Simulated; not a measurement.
In3AsN2 (ordering on zincblende) by several functionals

All numbers come from an electronic-structure code. The cell comes from a prototype generator: it can be a known phase or a hypothetical one. No magnetic order is allowed.

An ordered 6-atom cell of In3AsN2 on the zincblende lattice (I-4m2), relaxed with r2SCAN. Space group I-4m2 (No. 119), tetragonal; a = 3.816 Å, c = 15.837 Å in the conventional setting, 19.21 Å³ an atom. Around N lie 4 In at 2.20–2.23 Å; around In lie 4 N at 2.20 Å; around In lie 2 N at 2.23 Å and 2 As at 2.56 Å; around As lie 4 In at 2.56 Å.

```yaml
crystal:
  lattice:
    - [-1.90780, 1.90780, 7.91828]
    - [1.90780, -1.90780, 7.91828]
    - [1.90780, 1.90780, -7.91828]
  atoms:
    - { symbol: N, position: [0.18055, 0.18055, 0.00000] }
    - { symbol: In, position: [0.75000, 0.25000, 0.50000] }
    - { symbol: N, position: [0.81945, 0.81945, 0.00000] }
    - { symbol: In, position: [0.39194, 0.89194, 0.50000] }
    - { symbol: As, position: [0.50000, 0.50000, 0.00000] }
    - { symbol: In, position: [0.10806, 0.60806, 0.50000] }
```

Relaxed lattice by functional, symmetry kept:
```
functional    k mesh  a (Å)   c (Å)  volume (Å³/atom)
       PBE  10×10×10  3.832  16.249             19.88
    r2SCAN     8×8×8  3.816  15.837             19.21
```

On this one geometry the levels give:

| level | k mesh | gap (eV) | kind | edges | least direct gap (eV) |
| --- | --- | --- | --- | --- | --- |
| PBE | 10×10×10 | none (overlap 0.19) | – | – | – |
| PBE+SOC | 10×10×10 | none (overlap 0.13) | – | – | – |
| r2SCAN | 10×10×10 | none (overlap 0.16) | – | – | – |

All runs use a smearing of 0.02 eV.
Wave cutoffs: 420 eV, 500 eV (r2SCAN).

With r2SCAN the bands overlap by 0.16 eV (counted from 1, band 32 peaks at S and band 33 bottoms out at Γ–M (0.20 of the way from Γ)): no gap. With PBE+SOC the bands overlap by 0.13 eV (counted from 1, band 64 peaks at S and band 65 bottoms out at k = (0.100, 0.200, -0.200)): no gap.

No level opens a gap, but no hybrid is among them, and semilocal functionals can close a real gap.

Only the levels marked +SOC include spin-orbit coupling.

Overlapping bands make a metal at that level, for which these meshes are coarse; small forces, stresses and energy differences are uncertain. A small overlap in a semilocal functional can be an artefact that a hybrid or GW lifts.

Coordinates of k points refer to the reciprocal vectors of the primitive cell of the runs.

Cost: 5 timed runs behind this (inputs of 6 atoms) took 17 s to 3.4 min of wall time each (median 41 s), on 2 threads of AMD EPYC 7R13 (Zen 3), plus one NVIDIA H100 GPU for one of the runs. Of these: PBE band structure, 22 s on 2 threads; r2SCAN single point, 41 s on 2 threads; r2SCAN relaxation, 1.8 min on 2 threads; PBE relaxation, 3.4 min on 2 threads. Launch command of the longest: `dft run input.yaml --threads 2 --pin off --max-ram 29491MiB --backend cpu --events-out ev --progress --plain --runs-dir out`. This isn't a like-for-like benchmark. The hosts were shared, so the times are rough. The program was a development build.
